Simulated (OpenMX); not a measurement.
Runs of OpenMX 3.8.5 on AgAu. It takes space group Fm-3m (No. 225, cubic). The conventional cell has a = 4.952 Å, b = 4.952 Å, c = 4.952 Å, α = 90.00°, β = 90.00°, γ = 90.00°. Around Ag (site symmetry m-3m) lie 6 Au at 2.48 Å. Around Au (site symmetry m-3m) lie 6 Ag at 2.48 Å. The cell was built by a generator and needn't be a form met in nature.

```tsv
cell	gap on the mesh (eV)	pressure (GPa)
Fm-3m, 15.18 Å³/atom	none	72.2
Fm-3m, 16.56 Å³/atom	none	(b)
Fm-3m, 18.63 Å³/atom	none	15.6
Fm-3m, 17.94 Å³/atom	none	(a)
Fm-3m, 17.25 Å³/atom	none	30.7
Fm-3m, 15.87 Å³/atom	none	55.8
```

Alike in all rows: task single point; level PBE; potentials or basis OpenMX 2013 PBE set, Ag7.0-s3p2d2, Au7.0-s3p2d2f1, grid cutoff 400 Ry; no spin polarisation; k mesh 7 × 7 × 7; smearing fermi-dirac 0.05 eV.

Q: Estimate the missing entries.

A: (a) 22.3; (b) 42.0.

Caveats: the basis of atomic orbitals isn't converged, which shifts pressures, moduli and gaps; the cell as given lies far from equilibrium (some runs).

A k mesh can miss the band edges, and the runs leave out spin-orbit coupling on Ag, Au.

A gap of «none» marks a metal or a gap under the smearing width.

Timing: 6 timed runs behind this (PBE single point; inputs of 2 atoms) needed 77 to 90 s of wall time each (median 87 s), on one thread of Arm Neoverse V2. Launch command: `openmx AgAu.dat -nt 1 > AgAu.std`. The hosts were shared, so the times are rough.
